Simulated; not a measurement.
The calculation used an electronic-structure code, DFT PBE, scalar-relativistic, plane waves, PAW. All cells share a 420 eV cutoff and Γ-centred k meshes spaced about 0.3 Å⁻¹ or finer (0.25 for metals, 2π included). No spin polarisation.

All energies are static (0 K, no zero-point motion).

Two forms of Zr₄Cl were relaxed alike.

A.

Space group Cmmm (No. 65). a = 7.906 Å, b = 8.241 Å, c = 3.420 Å, α = 90.00°, β = 90.00°, γ = 90.00°
```csv
atom,site,symmetry,x,y,z
Zr,4h,2mm,0.7471,0.0000,0.5000
Zr,4i,m2m,0.5000,0.8009,0.0000
Cl,2a,mmm,0.0000,0.0000,0.0000
```

B.

Space group P-3m1 (No. 164). a = 3.255 Å, b = 3.255 Å, c = 11.981 Å, α = 90.00°, β = 90.00°, γ = 120.00°
| atom | site | symmetry | x | y | z |
| --- | --- | --- | --- | --- | --- |
| Zr | 2d | 3m. | 0.6667 | 0.3333 | 0.8175 |
| Zr | 2d | 3m. | 0.6667 | 0.3333 | 0.3935 |
| Cl | 1a | -3m. | 0.0000 | 0.0000 | 0.0000 |

Problem. Which form is favoured at zero pressure, and by what margin per atom?

Solution. B is lower, by 16 meV/atom. A has space group Cmmm (No. 65), 22.3 Å³/atom and no gap on its mesh; B has space group P-3m1 (No. 164), 22.0 Å³/atom and no gap. Counting Zr atoms around Cl (those within 1.25 times the shortest such distance or 1.15 times the sum of covalent radii), A and B both have Cl 6. Both come from trial cells of a structure search, whose lowest cell (P-3m1, 24.0 Å³/atom) lies 194 meV/atom below the lower of the two.

For metals, differences of a few meV/atom aren't resolved. Trial moments fell under 0.15 μB along the way in Cmmm and P-3m1; another start might hold them. Cells relaxed within their symmetry can be saddle points. Some types were kept out of the candidates beforehand, so the set may lack a known form.

Wall-clock times, where recorded: PBE single point (2 runs, 5 atoms), 11 to 13 s each; PBE cell relaxation (3 runs, 5 to 10 atoms), 56 s to 2.9 min each. They ran on one thread of Intel Xeon 6975P-C (Granite Rapids). Launch command: `dft run input.yaml --threads 1 --pin off --max-ram 2560MiB --backend cpu --events-out ev --progress --plain --runs-dir out`. Each time covers all that its run computed. The hosts were shared, and the program was a development build.
